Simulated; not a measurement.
**Two states of TiMnO$_{2}$**

```yaml
crystal:
  lattice:
    - [0.00000, 2.90945, 0.00000]
    - [2.78940, -1.45473, 0.00000]
    - [1.49983, 0.00000, -5.75792]
  atoms:
    - { symbol: Ti, position: [0.50000, 0.00000, 0.50000] }
    - { symbol: Mn, position: [0.00000, 0.00000, 0.00000] }
    - { symbol: O, position: [0.41600, 0.83200, 0.85700] }
    - { symbol: O, position: [0.58400, 0.16800, 0.14300] }
```

Single point with PBE, with on-site exact exchange 0.3 on Mn d, on-site exact exchange 0.23 on Ti d (all-electron-ortho-atomic projectors). Cutoff 420 eV, PAW datasets, 7×7×3 Γ-centred k mesh, fermi-dirac filling (width 0.1 eV).

State A: Ti1 up, Mn2 up (collinear spin). State B: Ti1 up, Mn2 down (collinear spin).

Question: Which state is lower, and how do they differ?

Answer: State B is lower by 5.4 meV an atom at zero smearing. So small a gap isn't resolved on this mesh where a state is a metal.

```csv
state,free energy (meV/atom),largest moment in a small sphere (μB),net moment (μB/cell),gap on mesh (eV),pressure (GPa),largest force (eV/Å)
A,5.8,3.15,5.10,metal,32.9,6.30
B,0.0,3.15,2.98,metal,32.3,6.26
```

Origin: a known structure type with other elements, at an estimated volume, so it need not be a known compound. Caveats: another magnetic order, which this cell may not hold, can open a gap; the k mesh is coarse if the cell is a metal; atoms or cell far from equilibrium.

Of two timed runs behind this (inputs of 4 atoms), the shorter needed 42 s of wall time and the longer 45 s, on one thread (processor not recorded). The program was a development build.
